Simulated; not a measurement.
# KNiF₃: forces and stress of a distorted cell

Cell: model KNiF₃ built from the cubic perovskite structure and then distorted, one atom being moved towards a neighbour.

Level of theory: PBE (LAPW, all electrons, scalar relativity, no spin–orbit coupling, point nucleus). Brillouin zone: 2×2×2 (shift 0.5, 0.5, 0.5 mesh steps), Fermi–Dirac smearing of 0.15 eV; a denser mesh would shift the values. For a metal, stress, forces and moments on so few k-points can be far from the converged ones. No spin polarisation. So it leaves out the moments that atoms of Ni often carry.

```
Ni K F
1.0
     3.97458    0.00765    0.00957
     0.00765    4.03891   -0.13043
     0.00957   -0.13043    4.06796
Ni K F
1 1 3
Cartesian
  0.6871 3.2648 2.4645
  2.6523 5.2630 4.4881
  2.7820 3.1860 2.4791
  0.7047 5.3110 2.5166
  0.5907 3.2378 4.5033
```

Question: Give the forces on the atoms and the pressure.

Answer: 
Forces in eV/Å:
```
Ni1   0.902  0.274 -0.084
K2    0.031 -0.124 -0.104
F3   -1.357  0.062  0.029
F4    0.193 -0.329 -0.028
F5    0.230  0.116  0.187
```

Stress xx yy zz yz xz xy in GPa, positive in compression: 5.43 3.26 3.21 2.03 -0.10 0.01.

```
All-electron free energy E − TS (its zero hangs on the relativistic scheme and nucleus) : -65925.470 eV
Pressure                                                                                : 3.97 GPa
Largest force                                                                           : 1.358 eV/Å
```

Question: Now PBE (spin-polarised) at the same geometry. How do the results move? Spin-polarised from the start moments 2, 0, 0, 0, 0 μB (atoms as listed), with no search for lower states.

Answer: Compared with PBE without spin, the pressure decreases by 0.08 GPa to 3.89 GPa, and the forces move by 0.143 eV/Å (r.m.s. over the atoms). The free energy goes down by 198.8 meV an atom. The total moment is 2.00 μB and the absolute moment is 2.03 μB.

```csv
atom,Fx (eV/Å),Fy (eV/Å),Fz (eV/Å)
Ni1,0.982,0.244,0.088
K2,0.035,-0.123,-0.105
F3,-1.497,0.170,0.026
F4,0.157,-0.351,-0.168
F5,0.323,0.060,0.159
```
